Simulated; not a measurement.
What a trial cell of Na2In relaxes into

Computed with DFT PBE, scalar-relativistic, plane waves, PAW. Cutoff 420 eV, Γ-centred k mesh, Gaussian smearing, no spin polarisation in the final step.

Na2In was placed on the sites of a reported Li2Pt cell (P6/mmm, No. 191), with In in place of Pt, Na in place of Li, at a guessed volume.

```xyz
3
Lattice="4.9402 0.0000 0.0000 -2.4701 4.2784 0.0000 0.0000 0.0000 3.1405" Properties=species:S:1:pos:R:3 pbc="T T T"
Na    0.0000    2.8523    1.5702
Na    2.4701    1.4261    1.5702
In    0.0000    0.0000    0.0000
```

Cell and atoms relax at zero pressure; the relaxation can't lower the symmetry of the start. After a coarse first stage the cell is made exact in the group found at 0.06 Å.

The zero of energy is the elements' standard structures at the same level; no fitted shifts are applied.

(1) What does it relax into?

(2) What are its volume, energy, density and gap?

## Answers

(1) It keeps P6/mmm (No. 191). Conventional cell: a = 5.536 Å, c = 3.161 Å. Na has 5 Na at 3.16–3.20 Å and 6 In at 3.57 Å; around In lie 2 In at 3.16 Å and 12 Na at 3.57 Å.

Space group P6/mmm (No. 191). a = 5.536 Å, b = 5.536 Å, c = 3.161 Å, α = 90.00°, β = 90.00°, γ = 120.00°
```json
{"atom": "Na", "site": "2d", "symmetry": "-6m2", "x": "0.3333", "y": "0.6667", "z": "0.5000"}
{"atom": "In", "site": "1a", "symmetry": "6/mmm", "x": "0.0000", "y": "0.0000", "z": "0.0000"}
```

(2) The volume per atom is 27.97 Å³ and the density is 3.18 g/cm³. The energy over the elements is -0.08 eV/atom and the gap on the 12×12×16 mesh is 0 eV (a metal).

The final run used a 12×12×16 mesh on its 3-atom cell and 0.10 eV smearing. For metals, differences of a few meV/atom aren't resolved. A structure relaxed within its symmetry needn't be a true minimum.

Cost: 3 runs of about 1.1 core-minutes in all, on Intel Xeon 6975P-C (Granite Rapids) (shared hosts).